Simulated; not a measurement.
BeTe in the zincblende structure, relaxed with r2SCAN. Space group F-43m (No. 216), cubic; conventional cell a = 5.657 Å, 22.63 Å³ an atom. Be has 4 Te at 2.45 Å; Te has 4 Be at 2.45 Å.

The axes x, y and z are those of this cell:
```xyz
2
Lattice="0.0000 2.8286 2.8286 2.8286 0.0000 2.8286 2.8286 2.8286 0.0000" Properties=species:S:1:pos:R:3 pbc="T T T"
Be    0.0000    0.0000    0.0000
Te    1.4143    1.4143    1.4143
```

Unstrained: With PBE the valence top lies at Γ and the conduction bottom at X, 2.020 eV higher; the smallest vertical gap, at Γ, is 3.639 eV. The r2SCAN gap is indirect, 2.375 eV (Γ to X), below the direct gap of 4.040 eV at Γ. The HSE06 gap is indirect, 2.695 eV (Γ to X), below the direct gap of 4.482 eV at Γ. Meshes: PBE 8×8×8, r2SCAN 8×8×8, HSE06 6×6×6. Strains are changes of length per length. After each strain the atoms were relaxed again with r2SCAN within the symmetry that the strain leaves, so tilts or polar shifts that break it weren't tested; points keep the names that they have in the unstrained zone. The values are computed, spin-unpolarised, and not measurements.

**Question.** Apply uniaxial -2.66 % along x, other directions held. How far does the gap move, against the unstrained cell?

**Answer.** PBE: the gap goes from 2.020 to 1.741 eV (-0.279 eV); with r2SCAN the top three valence levels at Γ, degenerate before, become 1+2 from the top over 145 meV. r2SCAN: the gap goes from 2.375 to 2.085 eV (-0.290 eV). HSE06: the gap goes from 2.695 to 2.402 eV (-0.293 eV). The r2SCAN energy rises by 5.2 meV an atom.

**Question.** One strain changed the r2SCAN stress by xx -2.10, yy -2.10, zz -2.10, xy -1.28, xz -1.28, yz -1.28 GPa (compression positive) and the gap by -0.033 eV (PBE), -0.045 eV (r2SCAN), -0.035 eV (HSE06). Which kind of strain was it, and roughly how large?

**Answer.** Uniaxial +4.04 % along [111], other directions held. The pattern of the stress gives the kind; the size needs the stiffness, so it is an estimate.

**Question.** Apply epitaxial -0.49 % in the plane normal to [111], free normal strain +0.21 %. How far does the gap move, against the unstrained cell?

**Answer.** PBE: the gap goes from 2.020 to 1.983 eV (-0.037 eV); with r2SCAN the top three valence levels at Γ, degenerate before, become 2+1 from the top over 57 meV. r2SCAN: the gap goes from 2.375 to 2.336 eV (-0.039 eV). HSE06: the gap goes from 2.695 to 2.655 eV (-0.040 eV). The r2SCAN energy rises by 0.5 meV an atom.

No spin-orbit coupling is included; it can move band edges with weight on the heavy atoms by tenths of an eV.

The meshes of the hybrids are coarse, so their gaps aren't converged to the digits shown.

The splittings at Γ are without spin-orbit coupling, which regroups them where it is of like size or larger.

Wall time of the runs with 2 atoms in the input: PBE single point (4 runs), 1.4 to 1.6 s each; r2SCAN single point (4 runs), 2.6 to 3 s each; HSE06 single point (4 runs), 31 to 55 s each. They ran on 4 threads of Arm Neoverse N1 (where recorded). Launch command of the longest: `dft run input.yaml --threads 4 --pin off --max-ram 4608MiB --backend cpu --events-out ev --progress --plain --runs-dir out`. Each time covers all that its run computed. Some hosts were shared, and the program was a development build.
